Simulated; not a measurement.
NiSSe as a Janus 2H monolayer was relaxed with 5 functionals in a PAW code, cell and atoms free, the symmetry of the start kept (meshes: PBE 12×12×1, r2SCAN 12×12×1, PBEsol 12×12×1, LDA 12×12×1, HSE06 6×6×1). No spin polarisation. The prototype was imposed, so other structures may be more stable.

The PBE result:
```cif
data_structure
_symmetry_space_group_name_H-M 'P 1'
_symmetry_Int_Tables_number 1
_cell_length_a 3.5148
_cell_length_b 3.5148
_cell_length_c 29.9193
_cell_angle_alpha 90.000
_cell_angle_beta 90.000
_cell_angle_gamma 120.000
_cell_volume 320.11
loop_
_atom_site_label
_atom_site_type_symbol
_atom_site_fract_x
_atom_site_fract_y
_atom_site_fract_z
_atom_site_occupancy
Ni1 Ni 0.33333 0.66667 0.30404 1
S1 S 0.66667 0.33333 0.33889 1
Se1 Se 0.66667 0.33333 0.25949 1
```
Two periodic directions, a and b.

In-plane lattice: a = 3.515 Å, b = 3.515 Å, γ = 120.0°; thickness between the outer nuclei 2.38 Å. Ni has 3 S at 2.28 Å and 3 Se at 2.43 Å; S has 3 Ni at 2.28 Å and 1 Se at 2.38 Å; Se has 1 S at 2.38 Å and 3 Ni at 2.43 Å.

Question: How does the cell change with LDA?

Answer: a = 3.293 Å; the area differs by -12.2 % from PBE's. Ni is surrounded by 3 S at 2.20 Å and 3 Se at 2.38 Å; S is surrounded by 3 Ni at 2.20 Å and 1 Se at 2.54 Å; Se is surrounded by 3 Ni at 2.38 Å and 1 S at 2.54 Å.

Question: How does the cell change with r2SCAN?

Answer: a = 3.490 Å; the area differs by -1.4 % from PBE's. Ni has 3 S at 2.28 Å and 3 Se at 2.40 Å; S has 3 Ni at 2.28 Å and 1 Se at 2.36 Å; Se has 1 S at 2.36 Å and 3 Ni at 2.40 Å.

Question: Held at the r2SCAN cell, what mean stress do LDA and PBE find, and does its sign point to their own minimum?

Answer: Yes. LDA -2.89 N/m, and its relaxed area is -11.0 % from r2SCAN's; PBE +1.04 N/m, and its relaxed area is +1.4 % from r2SCAN's. Compression counts positive, so a positive stress asks for a larger cell.

The cell is metallic with PBE, r2SCAN, PBEsol, LDA, and these meshes limit the relaxed cells of a metal. A gap that a hybrid shows on its coarser mesh alone may close between the points.

Spin-orbit coupling is left out.

For some runs the program warns that the potential is rough where the density is thin, which bears on empty states near the vacuum.

Wall time of the runs with 3 atoms in the input: LDA single point, 3.9 s; PBE band structure, 4.7 s; PBEsol relaxation, 17 s; LDA relaxation, 28 s; PBE relaxation, 29 s; r2SCAN relaxation, 32 s; HSE06 relaxation, 5.4 min. They ran on 4 threads of Intel Xeon Platinum 8581C (Emerald Rapids). Launch command: `dft run input.yaml --threads 4 --pin off --max-ram 5529MiB --backend cpu --events-out ev --progress --plain --runs-dir out`. Each time covers all that its run computed. The hosts were shared, so the times are rough. The program was a development build.
